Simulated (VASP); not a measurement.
Runs of VASP 6.6.1 on Ni5C2. The cell holds a slab with vacuum, 7 atoms: a = 2.492 Å, b = 2.492 Å, c = 24.536 Å, α = 90.00°, β = 90.00°, γ = 120.00°. The cell was built by a generator and needn't be a form met in nature.

```csv
level,gap on the mesh (eV),moment (μB),largest force (eV/Å)
optB86b-vdW,none,3.32,0.33
vdW-DF2,none,(b),0.33
vdW-DF,none,(c),0.13
rev-vdW-DF2,none,3.30,0.31
optB88-vdW,none,(a),0.20
```

Alike in all rows: task single point; potentials or basis VASP PAW PBE potentials, release 64 (Ni, C); spin collinear, ferromagnetic start; cell as given; k mesh 12 × 12 × 1; cutoff (eV) 520; smearing fermi-dirac 0.05 eV.

Task: Estimate the missing entries.

Result: (a) 3.21; (b) 3.15; (c) 3.29.

Caveats: the PAW data sets were made with another functional, which shifts forces and pressure a little.

A gap of «none» marks a metal or a gap under the smearing width.

Run times: 5 timed runs behind this (inputs of 7 atoms) took 14 to 28 min of wall time each (median 15 min), on one MPI rank of Intel Xeon Platinum 8259CL (Skylake/Cascade Lake). The hosts were shared with other jobs.
